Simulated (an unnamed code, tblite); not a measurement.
# MgZnO2 with GFN2-xTB from a Python script

These are simulated results from tblite 0.8.0, not measurements. The cell was built from a prototype and was relaxed with r2SCAN in plane waves (unnamed code). It may be hypothetical. All runs are without spin polarisation.

Space group R3m (No. 160), trigonal; a = 3.228 Å, c = 15.709 Å in the conventional setting, 11.81 Å³ an atom. Around Mg lie 4 O at 1.96–1.97 Å; around Zn lie 4 O at 1.97–1.98 Å; around O lie 3 Mg at 1.96 Å and 1 Zn at 1.97 Å; around O lie 1 Mg at 1.97 Å and 3 Zn at 1.98 Å.

tblite solves periodic systems at the zone centre alone, so the script builds a cluster of 3×3×1 conventional cells (108 atoms), which folds in a coarse mesh of k points.

run.py reads:

```python
import json
from ase import Atoms
from ase.build import make_supercell
from ase.units import Bohr, GPa, Hartree
from tblite.interface import Calculator

atoms = Atoms(['Mg', 'Zn', 'O', 'O'],
              cell=[[1.61375712, 0.93170311, 5.23639157], [-1.61375712, 0.93170311, 5.23639157], [0.0, -1.86340621, 5.23639157]],
              scaled_positions=[[1.001244045, 0.001244045, 0.001244045], [0.499215359, 0.499215359, 0.499215359], [0.373838572, 0.373838572, 0.373838572], [0.875702024, 0.875702024, 0.875702024]],
              pbc=True)
cluster = make_supercell(atoms, [[0, 3, -3], [3, -3, 0], [-1, -1, -1]])
calc = Calculator('GFN2-xTB', cluster.numbers, cluster.positions / Bohr, lattice=cluster.cell[:] / Bohr, periodic=cluster.pbc)
calc.set('temperature', 0.02 / Hartree)
calc.set('max-iter', 150)
res = calc.singlepoint()
levels = res.get('orbital-energies') * Hartree
nv = round(res.get('orbital-occupations').sum() / 2)
cells = len(cluster) // len(atoms)
out = {'energy_per_cell': res.get('energy') * Hartree / cells, 'homo': levels[nv - 1], 'lumo': levels[nv],
       'stress': (-res.get('virial') * Hartree / cluster.get_volume() / GPa).tolist(), 'charges': res.get('charges')[:len(atoms)].tolist(), 'electrons': 2 * nv / cells}
json.dump(out, open('results.json', 'w'))
for key, value in out.items():
    print(key, value)
```

Command: `python run.py`.

What it printed:

```
------------------------------------------------------------
  cycle        total energy    energy error   density error
------------------------------------------------------------
      1     -226.4600522064  -2.2676212E+02   5.4779962E-01
      2     -248.4453097928  -2.1985258E+01   6.1393342E-01
      3     -255.3124137353  -6.8671039E+00   1.2908272E-01
      4     -255.1881945703   1.2421916E-01   2.2986835E-01
      5     -255.4748854856  -2.8669092E-01   1.0788098E-01
      6     -255.8879710381  -4.1308555E-01   8.6934257E-02
      7     -255.0711513524   8.1681969E-01   1.2433104E-01
      8     -255.1408513192  -6.9699967E-02   1.1438344E-01
      9     -255.0622379913   7.8613328E-02   1.1139294E-01
     10     -255.4145333523  -3.5229536E-01   9.6429781E-02
     11     -255.4100617425   4.4716098E-03   9.5468954E-02
     12     -255.5068940445  -9.6832302E-02   9.3460574E-02
     13     -255.4865309477   2.0363097E-02   9.2821642E-02
     14     -255.4711537493   1.5377198E-02   9.2483727E-02
     15     -255.3950587489   7.6095000E-02   9.2975807E-02
     16     -255.2456767701   1.4938198E-01   9.5460815E-02
     17     -255.2433067618   2.3700082E-03   9.5501379E-02
     18     -255.4507038790  -2.0739712E-01   8.7601004E-02
     19     -256.0021286629  -5.5142478E-01   5.7566647E-02
     20     -256.1921708864  -1.9004222E-01   4.3832076E-02
     21     -256.1859907872   6.1800992E-03   4.2160140E-02
     22     -256.1544389939   3.1551793E-02   3.8803073E-02
     23     -255.9418317580   2.1260724E-01   4.1593176E-02
     24     -255.9309611795   1.0870578E-02   4.1522903E-02
     25     -255.9025585566   2.8402623E-02   4.2744676E-02
     26     -256.1927723097  -2.9021375E-01   3.0255429E-02
     27     -256.2364581287  -4.3685819E-02   2.6623619E-02
     28     -256.1745353034   6.1922825E-02   2.9404333E-02
     29     -256.1804046530  -5.8693496E-03   2.9106474E-02
     30     -256.2856780688  -1.0527342E-01   2.0644457E-02
     31     -256.3121455002  -2.6467431E-02   1.5773401E-02
     32     -256.3256775291  -1.3532029E-02   1.1776636E-02
     33     -256.3311049749  -5.4274458E-03   9.6646172E-03
     34     -256.3310702626   3.4712321E-05   9.6687110E-03
     35     -256.3324266135  -1.3563509E-03   9.0246580E-03
     36     -256.3342098428  -1.7832293E-03   8.3982727E-03
     37     -256.3356980512  -1.4882084E-03   7.6089946E-03
     38     -256.3370298303  -1.3317791E-03   6.5406772E-03
     39     -256.3388178735  -1.7880432E-03   4.7171924E-03
     40     -256.3395225837  -7.0471021E-04   3.7214629E-03
     41     -256.3400506143  -5.2803055E-04   2.7311122E-03
     42     -256.3403714076  -3.2079328E-04   1.9257890E-03
     43     -256.3405273487  -1.5594109E-04   1.3833294E-03
     44     -256.3405300550  -2.7063680E-06   1.3715293E-03
     45     -256.3405534645  -2.3409519E-05   1.2731364E-03
     46     -256.3405910769  -3.7612334E-05   1.0831162E-03
     47     -256.3406399597  -4.8882860E-05   7.5654327E-04
     48     -256.3406453440  -5.3842532E-06   7.2195280E-04
     49     -256.3406472743  -1.9303338E-06   7.0535770E-04
     50     -256.3406553801  -8.1057563E-06   6.4179416E-04
     51     -256.3406715884  -1.6208295E-05   4.7370692E-04
     52     -256.3406786190  -7.0306555E-06   3.7777254E-04
     53     -256.3406820107  -3.3917068E-06   3.1015007E-04
     54     -256.3406843198  -2.3090801E-06   2.8252199E-04
     55     -256.3406860435  -1.7237122E-06   2.2814521E-04
     56     -256.3406864038  -3.6030929E-07   2.0359079E-04
     57     -256.3406872494  -8.4560349E-07   1.7211022E-04
     58     -256.3406871744   7.5031039E-08   1.5719649E-04
     59     -256.3406873116  -1.3723422E-07   1.5712835E-04
     60     -256.3406880930  -7.8138964E-07   1.5593013E-04
     61     -256.3406879709   1.2216589E-07   1.6119756E-04
     62     -256.3406887845  -8.1362373E-07   1.3529734E-04
     63     -256.3406886458   1.3868186E-07   1.3338205E-04
     64     -256.3406889922  -3.4639862E-07   1.3334173E-04
     65     -256.3406894052  -4.1298659E-07   1.2888280E-04
     66     -256.3406888462   5.5902768E-07   1.2671688E-04
     67     -256.3406888188   2.7412284E-08   1.2673087E-04
     68     -256.3406883887   4.3000784E-07   1.2801172E-04
     69     -256.3406860751   2.3136154E-06   1.5686721E-04
     70     -256.3406878927  -1.8175899E-06   1.3170491E-04
     71     -256.3406887591  -8.6643081E-07   1.1777210E-04
     72     -256.3406891681  -4.0890609E-07   1.1014175E-04
     73     -256.3406887075   4.6055749E-07   1.1148860E-04
     74     -256.3406889056  -1.9809926E-07   1.1023928E-04
     75     -256.3406893970  -4.9139248E-07   1.0782737E-04
     76     -256.3406890191   3.7787316E-07   1.1107318E-04
     77     -256.3406884945   5.2464793E-07   1.1425322E-04
     78     -256.3406866820   1.8125033E-06   1.2884816E-04
     79     -256.3406860706   6.1139673E-07   1.3141883E-04
     80     -256.3406859657   1.0488702E-07   1.3135519E-04
     81     -256.3406860691  -1.0339318E-07   1.3100905E-04
     82     -256.3406859839   8.5182421E-08   1.3130811E-04
     83     -256.3406858628   1.2113952E-07   1.3179241E-04
     84     -256.3406860227  -1.5998023E-07   1.3080091E-04
     85     -256.3406865490  -5.2622255E-07   1.2610631E-04
     86     -256.3406885984  -2.0494065E-06   1.0730931E-04
     87     -256.3406898743  -1.2759689E-06   9.4173617E-05
     88     -256.3406910154  -1.1411037E-06   8.3539474E-05
     89     -256.3406915763  -5.6085065E-07   7.6682117E-05
     90     -256.3406921996  -6.2333640E-07   6.5929039E-05
     91     -256.3406922148  -1.5222440E-08   6.3324012E-05
     92     -256.3406922261  -1.1251871E-08   6.2634892E-05
     93     -256.3406921883   3.7827931E-08   6.2870585E-05
     94     -256.3406922192  -3.0894341E-08   6.2319047E-05
     95     -256.3406922644  -4.5193531E-08   6.1427096E-05
     96     -256.3406924436  -1.7923668E-07   5.7634336E-05
     97     -256.3406924665  -2.2931260E-08   5.7144869E-05
     98     -256.3406924617   4.7812705E-09   5.7192096E-05
     99     -256.3406925359  -7.4174466E-08   5.5750572E-05
    100     -256.3406926806  -1.4467980E-07   5.2918012E-05
    101     -256.3406927266  -4.6004402E-08   5.1663834E-05
    102     -256.3406927598  -3.3184449E-08   5.0676837E-05
    103     -256.3406928149  -5.5159717E-08   4.9011385E-05
    104     -256.3406928093   5.6010663E-09   4.9073432E-05
    105     -256.3406928051   4.2504098E-09   4.9171969E-05
    106     -256.3406927985   6.5697918E-09   4.9298877E-05
    107     -256.3406928283  -2.9742523E-08   4.8732851E-05
    108     -256.3406928094   1.8901801E-08   4.9006859E-05
    109     -256.3406928000   9.3738777E-09   4.9159637E-05
    110     -256.3406930203  -2.2029178E-07   4.4383089E-05
    111     -256.3406932921  -2.7182523E-07   3.7095771E-05
    112     -256.3406934989  -2.0683115E-07   3.0392741E-05
    113     -256.3406937502  -2.5128145E-07   1.9686606E-05
------------------------------------------------------------

energy_per_cell -258.34761375523505
homo -14.04473933704453
lumo -13.646467803806551
stress [[-19.508627931245186, -0.0001081876492124819, -7.142175501306525e-07], [-0.0001081876492122509, -19.50875303933693, 2.079685445454918e-06], [-7.1421754988322e-07, 2.0796854455729375e-06, -20.752148791488697]]
charges [0.3225560711990767, 0.42109362710010495, -0.3392247419036447, -0.404508439951202]
electrons 16.0
```

The cycle table is in hartree for the whole cluster, and the lines after it are in eV (the energy for one cell). The printed stress is in GPa and positive in compression, and the pressure is its mean diagonal.

GFN2-xTB gives a gap of 0.40 eV. On the same cell, plane-wave PBE (unnamed code, 10×10×10 k points and the special points) gives a gap of 1.72 eV and r2SCAN a gap of 2.22 eV; on shared hosts these took about 23 and 70 core-seconds on the 4-atom cell. Semilocal gaps usually lie below measured ones. xTB was fitted to molecules, so gaps, charges and pressures of solids can be far off, and the gap also depends on the size of the cluster.

The pressure on this cell is -19.9 GPa (positive in compression).

xTB was fitted mostly to molecules, and a small cluster samples few k points, so gaps, pressures and kinks along a curve can be far from a solid's.
